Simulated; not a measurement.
# Ca2Si: a single-point run

Wanted: a converged single-point run for Ca2Si, and a check of what comes out. The structure is shown as the input types it. The cell is built on a prototype (antifluorite) and needn't be the phase found in nature.

Program: an electronic-structure code. Level of theory: density functional or hybrid calculation with the settings of its input, plane waves (as first typed). These are calculated values, not measurements.

5 further runs of the same task are left out: 1 for a known fault of the program, 4 that didn't finish.

**1. Starting point**

It takes space group Fm-3m (No. 225, cubic). Conventional cell: a = 7.159 Å, b = 7.159 Å, c = 7.159 Å, α = 90.00°, β = 90.00°, γ = 90.00°. Si (site symmetry m-3m) is surrounded by 8 Ca at 3.10 Å. Ca (site symmetry -43m) is surrounded by 4 Si at 3.10 Å.

Structure file:

```cif
data_structure
_symmetry_space_group_name_H-M 'Fm-3m'
_symmetry_Int_Tables_number 225
_cell_length_a 7.1594
_cell_length_b 7.1594
_cell_length_c 7.1594
_cell_angle_alpha 90.000
_cell_angle_beta 90.000
_cell_angle_gamma 90.000
_cell_volume 366.97
loop_
_atom_site_label
_atom_site_type_symbol
_atom_site_symmetry_multiplicity
_atom_site_Wyckoff_symbol
_atom_site_fract_x
_atom_site_fract_y
_atom_site_fract_z
_atom_site_occupancy
Si1 Si 4 a 0.00000 0.00000 0.00000 1
Ca1 Ca 8 c 0.25000 0.75000 0.75000 1
```

**2. The run**

File input.yaml:

```yaml
crystal:
  lattice:
    - [0.0, 3.5797138328, 3.5797138328]
    - [3.5797138328, 0.0, 3.5797138328]
    - [3.5797138328, 3.5797138328, 0.0]
  atoms:
    - { symbol: Si, position: [0.0, 0.0, 0.0] }
    - { symbol: Ca, position: [0.25, 0.25, 0.25] }
    - { symbol: Ca, position: [0.75, 0.75, 0.75] }
kpoints:
  mp_grid: { grid: [4, 4, 4] }
hamiltonian:
  xc: pbe
scf:
  occupations: { method: fixed }
  n_extra_bands: 4
  max_iter: 100
output:
  forces: true
  stress: true
  eigenvalues: true
basis:
  ecutrho_ratio: 1
```

Started as:

```bash
$ dft run input.yaml --threads 4 --pin off --max-ram 3686MiB --backend cpu --events-out ev --progress --plain --runs-dir out
```

Q: Will this input give a usable result? If not, why, and what should change?

This run ends as converged, with warnings (cutoff below recommended). Its log warns: «basis.ecutrho_ratio = 1 (ecutrho = 420 eV) is below the records' recommended 1680 eV»

Look at the input: basis.ecutrho_ratio is 1. The grid or cutoff for the density and potential is too coarse for the wavefunction basis: a density holds Fourier components up to twice the waves' wavevector.

To check: delete basis.ecutrho_ratio (the default then holds).

Timing: of two timed runs behind this (inputs of 3 atoms), the shorter took 0.33 s of wall time and the longer 0.39 s, on 4 threads (processor not recorded). Among them: PBE single point, 0.33 s. The program was a development build.
